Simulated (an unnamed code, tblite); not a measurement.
SnCCl₂: GFN1-xTB, run from Python

These are simulated results from tblite 0.8.0, not measurements. The cell was built from a prototype and was relaxed with r2SCAN in plane waves (unnamed code). It may be hypothetical. It is a single sheet, repeated along a and b, with vacuum along c. All runs are without spin polarisation.

The sheet's in-plane cell has a = 3.661 Å, b = 3.661 Å (γ = 120.0°), and its outermost atoms lie 4.78 Å apart along the normal. Around C lie 1 Cl at 1.82 Å and 3 Sn at 2.21 Å; around Sn lie 3 C at 2.21 Å and 1 Cl at 2.31 Å; around Cl lie 1 C at 1.82 Å; around Cl lie 1 Sn at 2.31 Å.

tblite solves periodic systems at the zone centre alone, so the script builds a cluster of 3×3×1 conventional cells (36 atoms), which folds in a coarse mesh of k points.

run.py reads:

```python
import json
from ase import Atoms
from ase.build import make_supercell
from ase.units import Bohr, GPa, Hartree
from tblite.interface import Calculator

atoms = Atoms(['C', 'Sn', 'Cl', 'Cl'],
              cell=[[3.66124753, 0.0, 0.0], [-1.83062377, 3.17073337, 0.0], [0.0, 0.0, 33.25213334]],
              scaled_positions=[[0.333333333, 0.666666667, 0.309850926], [0.666666667, 0.333333333, 0.290344099], [0.333333333, 0.666666667, 0.36459917], [0.666666667, 0.333333333, 0.220786881]],
              pbc=True)
cluster = make_supercell(atoms, [[3, 0, 0], [0, 3, 0], [0, 0, 1]])
calc = Calculator('GFN1-xTB', cluster.numbers, cluster.positions / Bohr, lattice=cluster.cell[:] / Bohr, periodic=cluster.pbc)
calc.set('temperature', 0.02 / Hartree)
calc.set('max-iter', 150)
res = calc.singlepoint()
levels = res.get('orbital-energies') * Hartree
nv = round(res.get('orbital-occupations').sum() / 2)
cells = len(cluster) // len(atoms)
out = {'energy_per_cell': res.get('energy') * Hartree / cells, 'homo': levels[nv - 1], 'lumo': levels[nv],
       'stress': (-res.get('virial') * Hartree / cluster.get_volume() / GPa).tolist(), 'charges': res.get('charges')[:len(atoms)].tolist(), 'electrons': 2 * nv / cells}
json.dump(out, open('results.json', 'w'))
for key, value in out.items():
    print(key, value)
```

Command: `python run.py`.

The log:

```
------------------------------------------------------------
  cycle        total energy    energy error   density error
------------------------------------------------------------
      1     -117.9260917586  -1.1796318E+02   3.9570835E-01
      2     -118.0140156416  -8.7923883E-02   2.5501576E-01
      3     -117.7449386461   2.6907700E-01   1.5165125E-01
      4     -118.1665449697  -4.2160632E-01   3.7048130E-02
      5     -118.2084650558  -4.1920086E-02   8.4586799E-03
      6     -118.2101504018  -1.6853461E-03   9.7414173E-04
      7     -118.2101562307  -5.8288257E-06   3.7962925E-04
      8     -118.2101597774  -3.5466827E-06   4.1306508E-05
      9     -118.2101598098  -3.2441847E-08   1.6660337E-05
------------------------------------------------------------

energy_per_cell -357.4069211762719
homo -11.535766414380124
lumo -10.605040172605374
stress [[-1.0138294364058125, -5.472607547797512e-08, 6.455491374259773e-09], [-5.47260754892688e-08, -1.01382951060998, -1.7839969913830847e-09], [6.455491361874458e-09, -1.7839970175082371e-09, -1.0030368194350479]]
charges [-0.04417126173161212, 0.25925714781143094, -0.08476045347187464, -0.13032492018925274]
electrons 22.0
```

The cycle table is in hartree for the whole cluster, and the lines after it are in eV (the energy for one cell). The printed stress is in GPa and positive in compression, and the pressure is its mean diagonal, here averaged over the vacuum too.

GFN1-xTB gives a gap of 0.93 eV. On the same cell, plane-wave PBE (unnamed code, 12×12×1 k points and the special points) gives a gap of 1.02 eV and r2SCAN a gap of 1.26 eV; on shared hosts these took about 20 and 44 core-seconds on the 4-atom cell. Spin-orbit coupling, left out in all these runs, can cut or reorder the gap by tenths of an eV, up to about 1 eV with Pb or Bi. xTB was fitted to molecules, so gaps, charges and pressures of solids can be far off, and the gap also depends on the size of the cluster.

xTB was fitted mostly to molecules, and a small cluster samples few k points, so gaps, pressures and kinks along a curve can be far from a solid's.

Spin-orbit coupling is left out, which matters wherever the heavy atoms make up the band edges.
